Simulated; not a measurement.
A relaxed cell of InGa3N4 is given with its symmetry left out. The cell was found from a structure generator's guess, not taken from experiment.

Method: DFT PBE, scalar-relativistic, plane waves, PAW. Cutoff 420 eV, Γ-centred mesh, Gaussian smearing, no spin polarisation.

```xyz
8
Lattice="3.1260 0.0000 0.0000 0.0000 3.1260 0.0000 0.0000 0.0000 8.7598" Properties=species:S:1:pos:R:3 pbc="T T T"
In    0.0000    0.0000    0.0000
Ga    1.5630    1.5630    2.3181
Ga    0.0000    0.0000    4.3799
Ga    1.5630    1.5630    6.4417
N     0.0000    0.0000    6.4303
N     1.5630    1.5630    0.0000
N     0.0000    0.0000    2.3294
N     1.5630    1.5630    4.3799
```

The zero of energy is the elements' standard structures at the same level (N₂ as a molecule); no fitted shifts are applied.

Task: What space group does it have?

Result: P4/mmm (No. 123), with In and Ga ordered on rock salt sites. Conventional cell: a = 3.126 Å, c = 8.760 Å. Around In lie 6 N at 2.21–2.33 Å; Ga on a site of symmetry 4mm has 1 N at 2.06 Å and 5 N at 2.21–2.32 Å; around Ga on a site of symmetry 4/mmm lie 2 N at 2.05 Å and 4 N at 2.21 Å; N on a site of symmetry 4mm is surrounded by 1 Ga at 2.05 Å, 4 Ga at 2.21 Å and 1 In at 2.33 Å; 2 more sites not described.

Task: What is its formation energy per atom?

Result: +0.17 eV/atom. A positive value: parting into the elements would lower its energy.

Task: Is it a metal?

Result: Yes, bands cross the Fermi level on the 12×12×4 mesh, though with few states there, as in a semimetal.

The last run used a 12×12×4 mesh (in the run's order of axes) for its 8-atom cell and Gaussian smearing of 0.10 eV. The zero gap may come from the functional, which often closes small gaps. A structure relaxed within its symmetry needn't be a true minimum. Another cell of InGa3N4 relaxed alike, in I-42m, lies 0.44 eV/atom lower, so this cell isn't the stable form at this level.

Wall-clock times with 8 atoms in the input, where recorded: PBE single point (3 runs), 14 to 66 s each; PBE cell relaxation (3 runs), 1.9 to 3.5 min each. They ran on one thread of Intel Xeon at 2.5 GHz (Skylake/Cascade Lake). Launch command: `dft run input.yaml --threads 1 --pin off --max-ram 2560MiB --backend cpu --events-out ev --progress --plain --runs-dir out`. The times give a sense of scale, and aren't a controlled comparison. The hosts were shared with other jobs. The program was a development build.
